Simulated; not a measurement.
Theory: DFT PBE, scalar-relativistic, plane waves, PAW. All cells share a 420 eV cutoff and Γ-centred k meshes spaced about 0.3 Å⁻¹ or finer (0.25 for metals, 2π included). No spin polarisation.

Relaxed structures of CdSn5O, with energies over the first row. Coordination counts Cd or Sn atoms around O (for each partner element, those within 1.25 times its shortest distance or 1.15 times the sum of covalent radii, where it is the nearest in units of that sum or under 1.3).

```tsv
#	form	sites	V (Å³/atom)	coordination	ΔE (meV/atom)
1	P4/nmm	Cd 2c; Sn 2c, 2c, 2c, 2c, 2c; O 2a	24.8	O 4	0
2	P4/nmm	Cd 2c; Sn 2c, 2c, 2c, 2c, 2c; O 2c	23.9	O 6	71
```

A further structure, relaxed alike:

```
Cd Sn O
1.0
    -3.45397    3.45397    3.97490
     3.45397   -3.45397    3.97490
     3.45397    3.45397   -3.97490
Cd Sn O
1 5 1
Cartesian
  3.4540 0.0000 1.9875
  1.8159 1.8159 3.9749
  1.6381 1.6381 0.0000
  1.8159 -1.8159 3.9749
  -1.8159 1.8159 3.9749
  0.0000 3.4540 1.9875
  0.0000 0.0000 0.0000
```

Problem. Place it among the others.

Solution. It is the highest, 144 meV/atom above row 1, with space group I-4m2 (No. 119) and 27.1 Å³/atom. Counting Cd or Sn atoms around O, this cell and row 1 both have O 4. Around Cd lie 8 Sn at 3.15 Å; around Sn on a site of symmetry 2 lie 1 O at 2.32 Å, 2 Cd at 3.15 Å and 4 Sn at 3.15–3.28 Å; around Sn on a site of symmetry -4m2 lie 8 Sn at 3.15 Å; around O lie 4 Sn at 2.32 Å.

Cells relaxed within their symmetry can be saddle points.

Cost: 3 of the runs behind this (PBE cell relaxation; inputs of 7 to 14 atoms) took 11 to 21 min of wall time each, on one thread of Intel Xeon at 2.5 GHz (Skylake/Cascade Lake). Launch command: `dft run input.yaml --threads 1 --pin off --max-ram 2560MiB --backend cpu --events-out ev --progress --plain --runs-dir out`. The hosts were shared, so the times are rough. The program was a development build.
